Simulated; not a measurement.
# ZrO2: the cost of one run

Program: an electronic-structure code. Level of theory: DFT PBEsol, scalar-relativistic, plane waves, PAW. These are calculated values, not measurements.

The COD entry's cell or inner coordinates are ideal or old and differ from later refinements, so a difference from it is no clean test against experiment.

4 further runs of the same task are left out: 1 that didn't finish, 3 set aside as unsound or not needed. Runs told in other sessions of the task aren't counted.

### 1 The structure to begin with

The structure is cubic, space group Fm-3m (No. 225). The conventional cell has a = 5.064 Å, b = 5.064 Å, c = 5.064 Å, α = 90.00°, β = 90.00°, γ = 90.00°. Zr (site symmetry m-3m) is surrounded by 8 O at 2.19 Å. O (site symmetry -43m) has 4 Zr at 2.19 Å in its first shell of neighbours.

As a file:

```cif
data_structure
_symmetry_space_group_name_H-M 'P 1'
_symmetry_Int_Tables_number 1
_cell_length_a 3.5809
_cell_length_b 3.5809
_cell_length_c 3.5809
_cell_angle_alpha 60.000
_cell_angle_beta 60.000
_cell_angle_gamma 60.000
_cell_volume 32.47
loop_
_atom_site_label
_atom_site_type_symbol
_atom_site_fract_x
_atom_site_fract_y
_atom_site_fract_z
_atom_site_occupancy
Zr1 Zr 0.00000 0.00000 0.00000 1
O1 O 0.25000 0.25000 0.25000 1
O2 O 0.75000 0.75000 0.75000 1
```

This cell was relaxed beforehand with the same method: volume 10.82 Å³/atom, gap on the mesh 3.33 eV.

### 2 Plan of the line

The energy is mapped over two normal modes frozen in (zone-centre modes of the cell shown, which folds in the wave vector (0, 0, 1/2) of the primitive cell).

The axes are (1) amplitude of mode 4 (118 cm⁻¹), largest displacement: 7 values from −0.138 Å; (2) amplitude of mode 5 (118 cm⁻¹), largest displacement: 7 values from −0.138 Å.

Nothing else is relaxed (the cell and all other modes fixed). Energies count from the relaxed high-symmetry cell. Points are written as (first, second).

The modes come from a phonon run on the reference cell, made beforehand.

Displacement patterns for an amplitude of 1 (Å):

```tsv
atom	x1	y1	z1	x2	y2	z2
Zr1	0.778	-0.604	0.174	0.248	0.550	0.798
Zr2	-0.778	0.604	-0.174	-0.248	-0.550	-0.798
O3	0.110	-0.085	0.025	0.035	0.078	0.113
O4	-0.110	0.085	-0.025	-0.035	-0.078	-0.113
O5	-0.110	0.085	-0.025	-0.035	-0.078	-0.113
O6	0.110	-0.085	0.025	0.035	0.078	0.113
```

### 3 Grid point (−0.138 Å, −0.138 Å)

Contents of input.yaml:

```yaml
crystal:
  lattice:
    - [0.0, -2.532109735, -2.532109735]
    - [-2.532109735, 0.0, -2.532109735]
    - [2.532109735, 2.532109735, -5.06421947]
  atoms:
    - { symbol: Zr, position: [0.4970793181, 0.5559016067, 0.500000032] }
    - { symbol: Zr, position: [0.0029206819, 0.9440983933, -3.2e-08] }
    - { symbol: O, position: [0.1245873941, 0.132896658, 0.6250000056] }
    - { symbol: O, position: [0.6254126059, 0.617103342, 0.1249999944] }
    - { symbol: O, position: [0.3754126059, 0.367103342, 0.8749999944] }
    - { symbol: O, position: [0.8745873941, 0.882896658, 0.3750000056] }
basis:
  ecutwfc: 520.0
kpoints:
  mp_grid: { grid: [9, 9, 8] }
hamiltonian:
  xc: pbesol
  pseudopotentials: { kind: paw, paw: { folder: soft_1 } }
scf:
  occupations: { method: gaussian, width: 0.05 }
output:
  forces: true
  stress: true
  eigenvalues: true
```

The run is started by

```
dft run input.yaml --threads 2 --pin off --max-ram 4096MiB --backend cpu --events-out ev --progress --plain --runs-dir out
```

What time and memory should one allow on 2 threads of Arm Neoverse N1, shared host?

About 48 s, with a peak of 0.79 GiB.
